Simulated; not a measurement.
An ordered 8-atom cell of InGaN₂ on the wurtzite lattice (Pmc2_1), relaxed with r2SCAN. It is orthorhombic, Pmc2_1 (No. 26); a = 3.344 Å, b = 5.855 Å, c = 5.452 Å in the conventional setting, 13.34 Å³ an atom. Ga is surrounded by 4 N at 1.94–1.98 Å; In is surrounded by 4 N at 2.13–2.17 Å; N is surrounded by 2 Ga at 1.94–1.95 Å and 2 In at 2.13 Å; N is surrounded by 2 Ga at 1.98 Å and 2 In at 2.17 Å.

3 runs of a PAW code on this cell differ in the functional (and in the settings that go with it). Levels are in eV from each run's valence top; v1 is the last filled band, c1 the first empty one.

Run A, mean stress -0.8 GPa (compression positive):
```tsv
point	v4	v3	v2	v1	c1	c2
Γ	-0.62	-0.13	-0.11	0.00	1.61	4.54
X	-2.14	-2.06	-2.00	-1.72	6.21	6.40
S	-2.05	-1.96	-1.18	-0.89	5.37	5.43
```

Run B, mean stress +4.9 GPa (compression positive):
```tsv
point	v4	v3	v2	v1	c1	c2
Γ	-0.55	-0.15	-0.13	0.00	0.53	3.25
X	-1.99	-1.93	-1.85	-1.61	4.96	5.10
S	-1.93	-1.85	-1.11	-0.85	4.04	4.28
```

Run C, mean stress 0.0 GPa (compression positive):
```tsv
point	v4	v3	v2	v1	c1	c2
Γ	-0.56	-0.15	-0.13	0.00	0.85	3.72
X	-2.04	-1.96	-1.90	-1.64	5.46	5.49
S	-1.96	-1.87	-1.14	-0.86	4.51	4.69
```

Problem. Match the runs to PBE, r2SCAN, HSE06.

Solution. A is HSE06, B is PBE, C is r2SCAN. In order of the gap: PBE 0.53, r2SCAN 0.85, HSE06 1.61 eV. The stress vanishes for r2SCAN, which relaxed the cell.

The cell comes from a prototype generator: it can be a known phase or a hypothetical one. Spin polarisation is off.

No spin-orbit coupling is included; it can move band edges with weight on the heavy atoms by tenths of an eV.

The stress of a hybrid is loosely converged in these runs.

The meshes of the hybrids are coarse, so their gaps aren't converged to the digits shown.

Wall times with 8 atoms in the input: PBE band structure, 6 s; r2SCAN single point, 8.2 s; PBE relaxation, 23 s; r2SCAN relaxation, 25 s; HSE06 single point, 69 s. They ran on 4 threads of Intel Xeon 6975P-C (Granite Rapids). Launch command: `dft run input.yaml --threads 4 --pin off --max-ram 6451MiB --backend cpu --events-out ev --progress --plain --runs-dir out`. Each time covers all that its run computed. The hosts were shared, so the times are rough. The program was a development build.
